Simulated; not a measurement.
# The perfect zigzag graphene nanoribbon (N = 9, H edges)

What gap, if any, does the zigzag graphene nanoribbon (N = 9, H edges) have, and how does it change with the functional and under strain?

Program: an electronic-structure code. Level of theory: DFT PBE, plane waves, PAW; relaxation of a wire's period, in the first sound run; inputs show where later runs differ. Results are calculated unless marked as measured.

### Step 1. The starting structure

The cell holds 20 atoms: 2 H and 18 C. Its edges and angles: a = 26.890 Å, b = 7.000 Å, c = 2.460 Å, α = 90.0°, β = 90.0°, γ = 90.0°. Vacuum lies along a and b. The structure's axis is c.

### Step 2. Relaxation of atoms and period

Band widths follow the bond lengths, so the wire is relaxed first. The atoms and the third cell vector are free; the box across stays fixed as vacuum. Moments are seeded so that a magnetic state can form if it lies lower. A Fermi-Dirac smearing is set since the result may be a metal. The pressure printed is a third of the stress's trace over the whole box, vacuum included; only the stress along the axis is relaxed.

input.yaml

```yaml
crystal:
  lattice:
    - [26.89, 0.0, 0.0]
    - [0.0, 7.0, 0.0]
    - [0.0, 0.0, 2.4595121467]
  atoms:
    - { symbol: H, position: [0.130159911, 0.5, 0.0] }
    - { symbol: C, position: [0.169951655, 0.5, 0.0], spin: 0.5 }
    - { symbol: C, position: [0.275567125, 0.5, 0.0] }
    - { symbol: C, position: [0.328374861, 0.5, 0.0] }
    - { symbol: C, position: [0.433990331, 0.5, 0.0] }
    - { symbol: C, position: [0.486798066, 0.5, 0.0] }
    - { symbol: C, position: [0.592413537, 0.5, 0.0] }
    - { symbol: C, position: [0.645221272, 0.5, 0.0] }
    - { symbol: C, position: [0.750836742, 0.5, 0.0] }
    - { symbol: C, position: [0.803644478, 0.5, 0.0] }
    - { symbol: C, position: [0.196355522, 0.5, 0.5] }
    - { symbol: C, position: [0.249163258, 0.5, 0.5] }
    - { symbol: C, position: [0.354778728, 0.5, 0.5] }
    - { symbol: C, position: [0.407586463, 0.5, 0.5] }
    - { symbol: C, position: [0.513201934, 0.5, 0.5] }
    - { symbol: C, position: [0.566009669, 0.5, 0.5] }
    - { symbol: C, position: [0.671625139, 0.5, 0.5] }
    - { symbol: C, position: [0.724432875, 0.5, 0.5] }
    - { symbol: C, position: [0.830048345, 0.5, 0.5], spin: -0.5 }
    - { symbol: H, position: [0.869840089, 0.5, 0.5] }
magnetization:
  spin_polarized: true
kpoints:
  mp_grid: { grid: [1, 1, 33] }
scf:
  occupations: { method: fermi_dirac, width: 0.05 }
hamiltonian:
  xc: pbe
relax:
  cell: { fix: [a, b, alpha, beta, gamma] }
  max_steps: 60
```

On the command line:

```
$ dft run input.yaml --threads 4 --pin off --max-ram 16384MiB --backend cpu --events-out ev --progress --plain --runs-dir out
```

Numbers of over 12 decimals in the logs are rounded to 6 here.

The log of the run:

```text
Engine: dft, x86_64-unknown-linux-gnu
Pseudopotentials: kind: paw
Pseudopotential: H, paw, valence charge 1, recommended cutoff 420 eV (normal), H.paw
Pseudopotential: C, paw, valence charge 4, recommended cutoff 420 eV (normal), C.paw
Functional definition: PBE
  parameter kappa = 0.804
  parameter beta = 0.066725
  exchange = pbe_x(kappa = kappa, mu = beta*pi^2/3)
  correlation = pbe_c(beta = beta)
Crystal: 20 atoms, lattice volume = 462.954 Å³
Basis set: ecut = 420 eV, 8983 PW (Γ), exchange–correlation on 360×96×36 points (8 copies of the dense FFT grid, shifted against one another)
Bands: 58, of which v1, the nominal top of the filled ones, is band 37 counted from 1 (36 counted from 0)
Symmetry: 4 space group operations
Space group: Pmm2 (ITA 25), of the structure as read, at distance tolerance 7.7e-5 Å
Magnetic group: BNS 51.293 (UNI 391), of the structure as read, at distance tolerance 7.7e-5 Å
k-points: 17 of 33
Non-local potential: H, projectors of the file, l = 0: 2, l = 1: 1
Non-local potential: C, projectors of the file, l = 0: 2, l = 1: 2, l = 2: 1
PAW form: soft (Blöchl's): semilocal exchange-correlation on the pseudo side does not see the compensation charge
PAW one-centre angular grid: H, 110 points (default); XC on 64 Gauss nodes
PAW one-centre angular grid: C, 110 points (default); XC on 64 Gauss nodes
Initial density: superposition of atomic densities (neutral atoms: chi_scale 0, normalization atom)
Starting moments: Σ|m| = 1 μB on 2 of 20 sites
Starting magnetic order: antiferromagnet; an inversion exchanges its spin sublattices: spin-degenerate at every k-point
Initial wavefunctions: pseudopotential atomic-orbital guess
Functional: x = pbe(κ = 0.804, μ = 0.219515), c = pbe(β = 0.066725)
SCF iter   1: F=—  HF=-4559.640188 eV  |F-HF|=—  |Δ(HF+E_count)|=         —  Δρ=4.04e-2 (↑4.04e-2 ↓4.04e-2)  dr2=2.86e1  dr2_m=6.79e-2  M=-0.000 μB ∫|m|=0.715 μB  β_m=0.30  ethr=3.10e-3  ⟨swp⟩=8.8  Hψ=10862  notcnv=0  defer=187
preconditioner: auto → Resta (q_TF=auto, 2.010 Å⁻¹)  ε∞=1.8  [insulator: Δε(μ)=0.324 eV  Ē_g=16.289 eV  σ=0.050 eV  W_gap=0.92  n_scr=60 (ndim 8)  ℏωp=14.8 eV  f_vac=0.526  D(μ)=0.40/eV (n_scr^D=2)  ε∞_Penn≈1.8  vacuum switching on, ρ_ref=1.9e-2 e/Å³]
spin=Collinear: Resta preconditioning applied to the charge; magnetization (m = ρ↑ − ρ↓) channel mixes plain (no charge-response kernel on spin).
SCF iter   2: F=—  HF=-4552.704089 eV  |F-HF|=—  |Δ(HF+E_count)|=    6.94e0  Δρ=2.63e-2 (↑2.63e-2 ↓2.63e-2)  dr2=1.17e1  dr2_m=3.62e-2  M=0.000 μB ∫|m|=0.741 μB  β_m=0.30  ethr=3.10e-3  ⟨swp⟩=2.6  Hψ=3862  notcnv=0  defer=468
SCF iter   3: F=—  HF=-4548.184478 eV  |F-HF|=—  |Δ(HF+E_count)|=    4.52e0  Δρ=5.50e-3 (↑5.50e-3 ↓5.49e-3)  dr2=2.61e-1  dr2_m=2.02e-2  M=0.000 μB ∫|m|=0.749 μB  β_m=0.30  ethr=3.10e-3  ⟨swp⟩=4.7  Hψ=4091  notcnv=0  defer=460
SCF iter   4: F=—  HF=-4548.164640 eV  |F-HF|=—  |Δ(HF+E_count)|=   1.98e-2  Δρ=2.43e-3 (↑2.43e-3 ↓2.42e-3)  dr2=4.40e-2  dr2_m=1.10e-2  M=0.000 μB ∫|m|=0.779 μB  β_m=1.00  ethr=3.53e-4  ⟨swp⟩=4.1  Hψ=3480  notcnv=0  defer=446
SCF iter   5: F=—  HF=-4548.179055 eV  |F-HF|=—  |Δ(HF+E_count)|=   1.44e-2  Δρ=1.01e-3 (↑1.01e-3 ↓1.01e-3)  dr2=1.10e-2  dr2_m=6.40e-4  M=0.000 μB ∫|m|=0.850 μB  β_m=0.30  ethr=5.94e-5  ⟨swp⟩=3.6  Hψ=2925  notcnv=0  defer=446
SCF iter   6: F=—  HF=-4548.181202 eV  |F-HF|=—  |Δ(HF+E_count)|=   2.15e-3  Δρ=6.53e-4 (↑6.53e-4 ↓6.49e-4)  dr2=3.58e-3  dr2_m=4.80e-4  M=-0.000 μB ∫|m|=0.867 μB  β_m=1.00  ethr=1.49e-5  ⟨swp⟩=1.2  Hψ=1794  notcnv=0  defer=446
SCF iter   7: F=—  HF=-4548.183060 eV  |F-HF|=—  |Δ(HF+E_count)|=   1.86e-3  Δρ=2.27e-4 (↑2.17e-4 ↓2.27e-4)  dr2=2.76e-4  dr2_m=1.18e-4  M=0.000 μB ∫|m|=0.907 μB  β_m=1.00  ethr=4.84e-6  ⟨swp⟩=2.8  Hψ=3068  notcnv=0  defer=446
SCF iter   8: F=—  HF=-4548.183472 eV  |F-HF|=—  |Δ(HF+E_count)|=   4.12e-4  Δρ=1.20e-4 (↑1.20e-4 ↓1.05e-4)  dr2=1.04e-4  dr2_m=3.56e-5  M=-0.000 μB ∫|m|=0.931 μB  β_m=1.00  ethr=3.74e-7  ⟨swp⟩=2.1  Hψ=2838  notcnv=0  defer=446
SCF iter   9: F=—  HF=-4548.183589 eV  |F-HF|=—  |Δ(HF+E_count)|=   1.17e-4  Δρ=7.38e-5 (↑6.84e-5 ↓7.38e-5)  dr2=3.60e-5  dr2_m=1.11e-5  M=0.000 μB ∫|m|=0.945 μB  β_m=1.00  ethr=1.41e-7  ⟨swp⟩=2.7  Hψ=2763  notcnv=0  defer=446
SCF iter  10: F=—  HF=-4548.183717 eV  |F-HF|=—  |Δ(HF+E_count)|=   1.27e-4  Δρ=3.52e-5 (↑3.52e-5 ↓3.51e-5)  dr2=4.06e-6  dr2_m=3.51e-6  M=0.000 μB ∫|m|=0.953 μB  β_m=0.30  ethr=4.86e-8  ⟨swp⟩=2.5  Hψ=2972  notcnv=0  defer=446
Mixer restart at iter 10: flushing history
spin-set hold released at iteration 10 (site moments contracting): the magnetisation degrees of freedom join the quasi-Newton model from the next iteration; the mixer history was flushed
SCF iter  11: F=—  HF=-4548.183753 eV  |F-HF|=—  |Δ(HF+E_count)|=   3.59e-5  Δρ=2.95e-5 (↑2.92e-5 ↓2.95e-5)  dr2=1.89e-6  dr2_m=2.81e-6  M=0.000 μB ∫|m|=0.954 μB  β_m=0.65  ethr=5.48e-9  ⟨swp⟩=2.5  Hψ=2802  notcnv=0  defer=446
SCF iter  12: F=—  HF=-4548.183794 eV  |F-HF|=—  |Δ(HF+E_count)|=   4.18e-5  Δρ=1.71e-5 (↑1.71e-5 ↓1.16e-5)  dr2=1.07e-5  dr2_m=7.24e-7  M=-0.000 μB ∫|m|=0.960 μB  β_m=0.52  ethr=2.55e-9  ⟨swp⟩=3.0  Hψ=3155  notcnv=0  defer=446
SCF iter  13: F=—  HF=-4548.183793 eV  |F-HF|=—  |Δ(HF+E_count)|=   9.30e-7  Δρ=1.38e-5 (↑1.09e-5 ↓1.38e-5)  dr2=1.82e-6  dr2_m=6.25e-7  M=0.000 μB ∫|m|=0.960 μB  β_m=0.57  ethr=2.55e-9  ⟨swp⟩=2.1  Hψ=2315  notcnv=0  defer=446
SCF iter  14: F=—  HF=-4548.183794 eV  |F-HF|=—  |Δ(HF+E_count)|=   6.77e-7  Δρ=8.86e-6 (↑8.86e-6 ↓7.78e-6)  dr2=7.57e-7  dr2_m=2.75e-7  M=-0.000 μB ∫|m|=0.962 μB  β_m=0.57  ethr=2.46e-9  ⟨swp⟩=2.6  Hψ=2674  notcnv=0  defer=446
SCF iter  15: F=—  HF=-4548.183795 eV  |F-HF|=—  |Δ(HF+E_count)|=   4.92e-7  Δρ=4.84e-6 (↑4.28e-6 ↓4.84e-6)  dr2=8.01e-7  dr2_m=6.01e-8  M=0.000 μB ∫|m|=0.963 μB  β_m=0.45  ethr=1.02e-9  ⟨swp⟩=2.0  Hψ=2784  notcnv=0  defer=446
SCF iter  16: F=—  HF=-4548.183795 eV  |F-HF|=—  |Δ(HF+E_count)|=   1.20e-8  Δρ=1.51e-6 (↑1.30e-6 ↓1.51e-6)  dr2=2.07e-8  dr2_m=7.00e-9  M=0.000 μB ∫|m|=0.964 μB  β_m=0.48  ethr=1.35e-10  ⟨swp⟩=2.4  Hψ=6408  notcnv=0
SCF iter  17: F=—  HF=-4548.183795 eV  |F-HF|=—  |Δ(HF+E_count)|=   1.54e-8  Δρ=5.72e-7 (↑5.72e-7 ↓5.60e-7)  dr2=3.43e-9  dr2_m=1.01e-9  M=-0.000 μB ∫|m|=0.965 μB  β_m=0.49  ethr=2.79e-11  ⟨swp⟩=3.0  Hψ=4624  notcnv=0
SCF iter  18: F=—  HF=-4548.183795 eV  |F-HF|=—  |Δ(HF+E_count)|=   1.58e-9  Δρ=3.62e-7 (↑3.62e-7 ↓3.58e-7)  dr2=5.24e-10  dr2_m=4.33e-10  M=0.000 μB ∫|m|=0.965 μB  β_m=0.67  ethr=4.64e-12  ⟨swp⟩=3.0  Hψ=3929  notcnv=0
[...]
Initial wavefunctions: pseudopotential atomic-orbital guess (no wavefunctions were taken with the density)
iter 1 solved again at ethr=4.05e-7 eV; its pass at ethr=3.10e-3 eV (dr2=3.00e-4 eV) is discarded
SCF iter   1: F=—  HF=-4548.246487 eV  |F-HF|=—  |Δ(HF+E_count)|=         —  Δρ=7.37e-6 (↑7.37e-6 ↓7.37e-6)  dr2=5.95e-8  dr2_m=1.44e-10  M=0.000 μB ∫|m|=0.941 μB  β_m=0.30  ethr=4.05e-7  ⟨swp⟩=12.2  Hψ=23038  notcnv=0  defer=71
eigensolver tolerance schedule: the retry pair's looser diagonalisation over-reported the residual by 5032.21 of it (diagonalisation noise at 1.92 of the residual, at the tolerance the schedule requests for it); recorded, not acted on — ethr = c·dr2/N_el stays at c = 1.0e-1
preconditioner: auto → Resta (q_TF=auto, 2.009 Å⁻¹)  ε∞=2.1  [insulator: Δε(μ)=0.412 eV  Ē_g=14.328 eV  σ=0.050 eV  W_gap=0.96  n_scr=60 (ndim 8)  ℏωp=14.8 eV  f_vac=0.584  D(μ)=0.17/eV (n_scr^D=2)  ε∞_Penn≈2.1  vacuum switching on, ρ_ref=1.5e-2 e/Å³]
spin=Collinear: Resta preconditioning applied to the charge; magnetization (m = ρ↑ − ρ↓) channel mixes plain (no charge-response kernel on spin).
SCF iter   2: F=—  HF=-4548.246579 eV  |F-HF|=—  |Δ(HF+E_count)|=   9.19e-5  Δρ=5.17e-6 (↑5.17e-6 ↓5.17e-6)  dr2=2.91e-8  dr2_m=6.69e-11  M=-0.000 μB ∫|m|=0.941 μB  β_m=0.55  ethr=8.04e-11  ⟨swp⟩=3.3  Hψ=4603  notcnv=0  defer=38
SCF iter   3: F=—  HF=-4548.246643 eV  |F-HF|=—  |Δ(HF+E_count)|=   6.39e-5  Δρ=1.60e-6 (↑1.60e-6 ↓1.59e-6)  dr2=9.59e-8  dr2_m=2.70e-11  M=0.000 μB ∫|m|=0.941 μB  β_m=0.42  ethr=3.94e-11  ⟨swp⟩=2.6  Hψ=3077  notcnv=0  defer=38  recentre
SCF iter   4: F=—  HF=-4548.246651 eV  |F-HF|=—  |Δ(HF+E_count)|=   7.96e-6  Δρ=4.46e-7 (↑4.38e-7 ↓4.46e-7)  dr2=5.80e-9  dr2_m=5.96e-12  M=-0.000 μB ∫|m|=0.941 μB  β_m=0.36  ethr=3.94e-11  ⟨swp⟩=2.1  Hψ=2281  notcnv=0  defer=38
SCF iter   5: F=—  HF=-4548.246655 eV  |F-HF|=—  |Δ(HF+E_count)|=   3.84e-6  Δρ=2.07e-7 (↑2.07e-7 ↓2.02e-7)  dr2=4.42e-10  dr2_m=3.26e-12  M=0.000 μB ∫|m|=0.941 μB  β_m=0.61  ethr=7.84e-12  ⟨swp⟩=2.4  Hψ=2974  notcnv=0  defer=38
SCF iter   6: F=—  HF=-4548.246655 eV  |F-HF|=—  |Δ(HF+E_count)|=   1.42e-8  Δρ=7.69e-8 (↑7.40e-8 ↓7.69e-8)  dr2=5.39e-10  dr2_m=1.35e-12  M=-0.000 μB ∫|m|=0.941 μB  β_m=0.61  ethr=1.00e-12  ⟨swp⟩=4.2  Hψ=5711  notcnv=0
SCF iter   7: F=-4548.246655 eV  HF=-4548.246655 eV  |F-HF|=3.13e-9  |Δ(HF+E_count)|=   1.01e-9  Δρ=2.69e-8 (↑2.67e-8 ↓2.69e-8)  dr2=5.86e-11  dr2_m=5.18e-13  M=0.000 μB ∫|m|=0.941 μB  ethr=1.00e-12  ⟨swp⟩=2.6  Hψ=6157  notcnv=0
SCF 6 converged in 7 iterations: F = -4548.246655 eV  dr2 = 5.86e-11
relax step   6: F+E_penalty+E_count = -4548.24665474 eV  Δ(F+E_penalty+E_count) = -1.015e-3 eV  max|allowed force component| = 1.043e-3 eV/Å  Δτ_max = 0.0000 Å  P = +0.042 GPa  Ω = 463.903 Å³  fix = [a, b, alpha, beta, gamma]  reactions: a +0.001, b +0.130 GPa  stress off target by 5.79e-3 GPa on what of the cell is left free  SCF on the basis re-selected at this cell (its energy is not comparable with the rows above)  (7 SCF iters)
basis re-selected at this cell: Δ(F+E_penalty+E_count) = -1.015e-3 eV, ΔP = +0.003 GPa vs the last step (what re-selecting the basis moved, of the pressure what is left beyond the Pulay correction that the steps carried, after the strain that the cell walked since its last selection, with what the two solves' SCF thresholds leave and, on support functions, any second-order correction that the steps lacked; it is no m [...]
SCF converged after 7 iterations
Magnetization: 0.0000 μB (37.0000 up, 37.0000 down)
Absolute magnetization: 0.9407 μB (∫|ρ↑−ρ↓|, with the PAW one-centre terms)
Spin contamination: 0.2795 ħ² per cell (⟨S²⟩ above its minimum at these occupations)
Per-site moments (μB) at R_I (Å): [(-0.00214866, 0.450506), (0.055630, 0.450506), (-0.011728, 0.586056), (0.012301, 0.586675), (-0.00499181, 0.586835), (0.00496543, 0.586871), (-0.00672631, 0.586835), (0.00675953, 0.586675), (-0.030798, 0.586056), (0.023119, 0.580898), (-0.023119, 0.580898), (0.030798, 0.586056), (-0.00675953, 0.586675), (0.0067263, 0.586835), (-0.00496544, 0.586871), (0.00499181, 0.586835), (-0.012301, 0.586675), (0.011728, 0.586056), (-0.055630, 0.450506), (0.00214865, 0.450506)]
Free energy (F): -4548.246655 eV
Harris-Foulkes:  -4548.246655 eV  (|F-HF|=3.13e-9)
Internal energy: -4548.244322 eV  (E = F + TS)
E sigma→0 (E₀):  -4548.245488 eV
Entropy (-TS):   -0.002333 eV (-0.117 meV/atom)
Fermi energy:    -0.179899 eV
--- Per-component energies (eV) ---
  E_band       = -677.096976
  E_kinetic    = 1660.505374
  E_local      = -17206.534426  (includes V_loc(G=0)·N_el)
  E_nonlocal   = 494.770241
  E_hartree    = 7794.323583
  E_xc         = -880.558832
  E_vxc        = -1090.787991  (∫ρ·V_xc dr)
  E_paw        = -1789.183409  (= ΣΔE_a)
  E_vpaw       = -123.694243  (= ΣTr[D̂ρ^β])
  E_aug_tail   = -0.002609  (compensation charges beyond the density's cutoff)
  E_ewald      = 5378.435757
  E_smearing   = -0.002333  (= −TS)
  E_closure    = -0.000000  (closes the sum)
  Σ components = -4548.246655   (vs F -4548.246655, Δ=0.00e0)
--- Forces (eV/Å), atoms counted from 1 ---
  atom   1  H      0.00067960     0.00000000     0.00000000
  atom   2  C     -0.00104303     0.00000000     0.00000000
  atom   3  C     -0.00091810     0.00000000     0.00000000
  atom   4  C      0.00079089     0.00000000     0.00000000
  atom   5  C     -0.00062285     0.00000000     0.00000000
  atom   6  C      0.00059385     0.00000000     0.00000000
  atom   7  C     -0.00067743     0.00000000     0.00000000
  atom   8  C      0.00080956     0.00000000     0.00000000
  atom   9  C     -0.00046846     0.00000000     0.00000000
  atom  10  C     -0.00028298     0.00000000     0.00000000
  atom  11  C      0.00027423     0.00000000     0.00000000
  atom  12  C      0.00047133     0.00000000     0.00000000
  atom  13  C     -0.00081123     0.00000000     0.00000000
  atom  14  C      0.00068259     0.00000000     0.00000000
  atom  15  C     -0.00059032     0.00000000     0.00000000
  atom  16  C      0.00062755     0.00000000     0.00000000
  atom  17  C     -0.00079026     0.00000000     0.00000000
  atom  18  C      0.00091558     0.00000000     0.00000000
  atom  19  C      0.00103813     0.00000000     0.00000000
  atom  20  H     -0.00067826     0.00000000     0.00000000
  max |Σ_I F_I| component: 4.05e-7 eV/Å
--- Stress (GPa, compression-positive) ---
        0.000635       0.000000       0.000000
        0.000000       0.130099       0.000000
        0.000000       0.000000      -0.005791
  P = ⅓ Tr σ = 0.0416 GPa (0.416 kbar)
--- Relaxed structure (5 steps of the walk, 5 accepted, 1 SCFs on fresh bases) ---
  F+E_penalty+E_count = -4548.24665474 eV   max|allowed force component| = 1.043e-3 eV/Å   (the final SCF, on the basis selected at the relaxed cell)
  cell:  # Å, volume = 463.9032 Å³
    - [26.89, 0.0, 0.0]
    - [0.0, 7.0, 0.0]
    - [0.0, 0.0, 2.464555]
  atoms:
    - { symbol: H, position: [0.128739, 0.5, 0.0] }
    - { symbol: C, position: [0.169354, 0.5, 0.0] }
    - { symbol: C, position: [0.274627, 0.5, 0.0] }
    - { symbol: C, position: [0.327803, 0.5, 0.0] }
    - { symbol: C, position: [0.433727, 0.5, 0.0] }
    - { symbol: C, position: [0.486778, 0.5, 0.0] }
    - { symbol: C, position: [0.592710, 0.5, 0.0] }
    - { symbol: C, position: [0.645789, 0.5, 0.0] }
    - { symbol: C, position: [0.751669, 0.5, 0.0] }
    - { symbol: C, position: [0.805298, 0.5, 0.0] }
    - { symbol: C, position: [0.194703, 0.5, 0.5] }
    - { symbol: C, position: [0.248331, 0.5, 0.5] }
    - { symbol: C, position: [0.354211, 0.5, 0.5] }
    - { symbol: C, position: [0.407290, 0.5, 0.5] }
    - { symbol: C, position: [0.513222, 0.5, 0.5] }
    - { symbol: C, position: [0.566273, 0.5, 0.5] }
    - { symbol: C, position: [0.672197, 0.5, 0.5] }
    - { symbol: C, position: [0.725373, 0.5, 0.5] }
    - { symbol: C, position: [0.830646, 0.5, 0.5] }
    - { symbol: H, position: [0.871261, 0.5, 0.5] }
```

The job ended after 2.8 min (4 threads of Intel Xeon Platinum 8259CL at 2.50GHz (Skylake/Cascade Lake), shared host; peak memory 1.4 GiB; 11 min of CPU time).

Relaxation path:

```csv
step,energy less that of the first step (eV),largest force component (eV/Å),pressure (GPa),volume (Å³)
1,0.0000,1.6204,0.80,462.95
2,-0.0500,0.7357,0.27,463.72
3,-0.0620,0.0292,0.10,463.73
4,-0.0618,0.0072,0.02,463.96
5,-0.0618,0.0011,0.04,463.90
6*,-0.0629,0.0010,0.04,463.90
```

Relaxation steps marked * repeat the geometry before them on a plane-wave basis chosen anew for their cell, so energy and pressure can jump there.

Forces are held to the 4 operations that the run works with; a distortion that breaks them can't arise in this run.

```csv
cell as run,before,after,change
c (Å),2.460,2.465,+0.2 %
```

The atoms that moved most (Å, along periodic axes as changes of fractional coordinates times the final cell, across vacuum about the mean position):

```csv
atom,dx,dy,dz,length
C10,0.044,0.000,0.000,0.044
C11,-0.044,0.000,0.000,0.044
H20,0.038,0.000,0.000,0.038
H1,-0.038,0.000,0.000,0.038
C18,0.025,0.000,0.000,0.025
C3,-0.025,0.000,0.000,0.025
C9,0.022,0.000,0.000,0.022
C12,-0.022,0.000,0.000,0.022
```

This step gave:

| Item | Value |
| --- | --- |
| energy at zero smearing | -4548.2455 eV |
| absolute moment | 0.9407 μB |
| cell length along the wire | 2.465 Å |

The cell's length comes to 2.465 Å with an absolute moment of 0.94 μB a cell.

[end of part 1 of 4]

[Logs are printed without paths, hosts, clocks, repeated set-up lines and the standing remarks that a program may print on its own settings, such as how far it seeks lower states.]

[Hosts, paths, dates, database ids (printed as entryN), source tags and the programs' standing remarks are cut or masked in the printed files.]
